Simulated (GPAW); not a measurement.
A calculation with GPAW 26.7.0 of VAs (ASE script, structure typed inline):

Contents of run.py:

```python
from ase import Atoms
from ase.dft.bandgap import bandgap
from ase.io import write
from ase.units import Bohr, GPa
from gpaw import GPAW, PW
from gpaw.elf import elf_from_dft_calculation

atoms = Atoms(['V', 'As'],
              cell=[[3.06811, 0.0, 0.0],
                    [0.0, 3.06811, 0.0],
                    [0.0, 0.0, 3.06811]],
              scaled_positions=[[0.0, 0.0, 0.0],
                                [0.5, 0.5, 0.5]],
              pbc=True)
atoms.set_initial_magnetic_moments([2.0, 0.0])

calc = GPAW(mode=PW(600),
            xc='PBE',
            kpts={'size': (9, 9, 9), 'gamma': True},
            occupations={'name': 'fermi-dirac', 'width': 0.05},
            nbands=19,
            convergence={'density': 1e-05, 'energy': 1e-05},
            maxiter=150,
            txt='gpaw.txt')
atoms.calc = calc
energy = atoms.get_potential_energy()
forces = atoms.get_forces()
stress = atoms.get_stress()
calc.write('gs.gpw')
write('result.traj', atoms)
print(f'Energy: {energy:.6f} eV')
print('Forces (eV/A):')
print(forces.round(4))
print('Stress (GPa):', (stress / GPa).round(3))
print('Moments:', calc.get_magnetic_moments().round(3))
print('Fermi level:', round(calc.get_fermi_level(), 4), 'eV')
print(f'Gap: {bandgap(calc)[0]:.4f} eV, direct: {bandgap(calc, direct=True)[0]:.4f} eV')

# fields on the real-space grid
write('density.cube', atoms, data=calc.get_pseudo_density() * Bohr**3)
write('potential.cube', atoms, data=calc.get_electrostatic_potential())
write('spin.cube', atoms, data=(calc.get_pseudo_density(spin=0) - calc.get_pseudo_density(spin=1)) * Bohr**3)
write('elf.cube', atoms, data=elf_from_dft_calculation(calc).data)
```

Potentials or basis: GPAW PAW data sets (gpaw-data 1.2.1), pw.

The run is started by

```sh
$ OMP_NUM_THREADS=1 python run.py
```

The cell was built by a generator and needn't be a form met in nature.

Question: Write the same calculation in another form: cli, structure from a P1 CIF.

Answer: As run:

VAs.cif

```cif
data_VAs
_cell_length_a 3.06811000
_cell_length_b 3.06811000
_cell_length_c 3.06811000
_cell_angle_alpha 90.00000000
_cell_angle_beta 90.00000000
_cell_angle_gamma 90.00000000
_space_group_name_H-M_alt 'P1'
_space_group_name_Hall 'P 1'
_space_group_IT_number 1
loop_
_space_group_symop_operation_xyz
'x,y,z'
loop_
_atom_site_label
_atom_site_type_symbol
_atom_site_symmetry_multiplicity
_atom_site_Wyckoff_symbol
_atom_site_fract_x
_atom_site_fract_y
_atom_site_fract_z
_atom_site_occupancy
V1 V 1 a 0.0000000000 0.0000000000 0.0000000000 1
As1 As 1 a 0.5000000000 0.5000000000 0.5000000000 1
```

Potentials or basis: GPAW PAW data sets (gpaw-data 1.2.1), pw.

Run with:

```console
$ OMP_NUM_THREADS=1 gpaw run VAs.cif -p 'mode=PW(600),xc=PBE,kpts={size:(9,9,9),gamma:True},occupations={name:fermi-dirac,width:0.05},nbands=19,convergence={density:1e-05,energy:1e-05},maxiter=150,txt=gpaw.txt' --properties efsMm -w gs.gpw --modify 'atoms.set_initial_magnetic_moments([2.0, 0.0])'
```

Both were run:

|  | ASE script, structure typed inline | cli, structure from a P1 CIF |
| --- | --- | --- |
| Pressure | 0.9 GPa | 0.9 GPa |
| Band gap on the k mesh | none (metal or under the smearing width) | none (metal or under the smearing width) |
| Net moment | 0.00 μB per cell | 0.00 μB per cell |

Keys that steer only the numerical path or the files written may differ.

Time and hardware: two timed runs behind this (PBE single point; inputs of 2 atoms) took 39 s of wall time each, on one thread of Arm Neoverse V2. The hosts were shared, so the times are rough.
